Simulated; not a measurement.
## Relaxing chromium (A15)

Level of theory: DFT, r2SCAN, plane waves (500 eV) with PAW, scalar-relativistic. (PAW data from PBE, frozen cores regenerated.)

k-point mesh 6×6×6, Fermi-Dirac smearing 0.05 eV, starting moments 1.50 ×8 μB. Cell and atoms relax.

Starting structure:

```yaml
crystal:
  lattice:
    - [4.5779058938, 0.0, 0.0]
    - [0.0, 4.5779058938, 0.0]
    - [0.0, 0.0, 4.5779058938]
  atoms:
    - { symbol: Cr, position: [0.0, 0.0, 0.0], spin: 1.5 }
    - { symbol: Cr, position: [0.5, 0.5, 0.5], spin: 1.5 }
    - { symbol: Cr, position: [0.25, 0.0, 0.5], spin: 1.5 }
    - { symbol: Cr, position: [0.75, 0.0, 0.5], spin: 1.5 }
    - { symbol: Cr, position: [0.5, 0.25, 0.0], spin: 1.5 }
    - { symbol: Cr, position: [0.5, 0.75, 0.0], spin: 1.5 }
    - { symbol: Cr, position: [0.0, 0.5, 0.25], spin: 1.5 }
    - { symbol: Cr, position: [0.0, 0.5, 0.75], spin: 1.5 }
hamiltonian:
  xc: r2scan
  pseudopotentials:
    kind: paw
    paw:
      Cr: "pseudopotentials/Cr.paw"
basis:
  ecutwfc: 500
  fft_grid_basis: typed
kpoints:
  mp_grid: { grid: [6, 6, 6], shift: [0, 0, 0] }
magnetization:
  spin_polarized: true
scf:
  occupations: { method: fermi_dirac, width: 0.05 }
relax:
  max_steps: 60
  f_tol: 0.01
  cell: {}
```

Question: What cell does the relaxation end in?

Answer: Pm-3n with a = 4.509 Å; 11.46 Å³ per atom against 11.99 at the start (-4.4 %).

Question: How much energy does the relaxation gain?

Answer: 19.3 meV per atom.

Question: Which magnetic state does it end in?

Answer: non-magnetic.

The r2SCAN relaxation behind this (8 atoms in its input) needed 3.7 min (wall time) on 2 threads (processor not recorded). The program was a development build.
